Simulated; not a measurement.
Method: DFT PBE, scalar-relativistic, plane waves, PAW. All cells share a 420 eV cutoff and Γ-centred k meshes spaced about 0.3 Å⁻¹ or finer (0.25 for metals, 2π included). No spin polarisation in the final relaxations.

Temperature and zero-point effects are left out. All come from trial cells, and lower structures may exist.

**Question.** These unrelaxed guesses for B5Ru3 are each relaxed within their symmetry. Order them by the energy at which they end, lowest first.
1.

```xyz
8
Lattice="2.9000 0.0000 0.0000 -1.4500 2.5115 0.0000 0.0000 0.0000 10.3000" Properties=species:S:1:pos:R:3 pbc="T T T"
B     0.0000    1.6743    6.6744
B     1.4500    0.8372    7.3542
B     0.0000    1.6743    3.6256
B     1.4500    0.8372    2.9458
B     1.4500    0.8372    0.0000
Ru    0.0000    1.6743    1.4214
Ru    0.0000    1.6743    8.8786
Ru    1.4500    0.8372    5.1500
```

2.

```xyz
8
Lattice="1.4500 0.8372 10.3000 -1.4500 0.8372 10.3000 0.0000 -1.6743 10.3000" Properties=species:S:1:pos:R:3 pbc="T T T"
B     0.0000    0.0000   13.2489
B     0.0000    0.0000    3.6194
B     0.0000    0.0000   20.6000
B     0.0000    0.0000   27.2785
B     0.0000    0.0000   17.6491
Ru    0.0000    0.0000   29.4786
Ru    0.0000    0.0000    1.4224
Ru    0.0000    0.0000   15.4490
```

**Answer.** 1 (ends in P-6m2, 0 meV/atom), 2 (ends in R3m, 55 meV/atom).

With atoms moved at random, P-6m2 came back. Without a clear test, and held by symmetry: R3m. Some candidate types were left out of the draw beforehand, so a known form may be missing.

Cost: 4 of the runs behind this (PBE cell relaxation; inputs of 8 atoms) took 25 s to 5.4 min of wall time each, on one thread of Arm Neoverse V2. Launch command: `dft run input.yaml --threads 1 --pin off --max-ram 2560MiB --backend cpu --events-out ev --progress --plain --runs-dir out`. The hosts were shared with other jobs. The program was a development build.
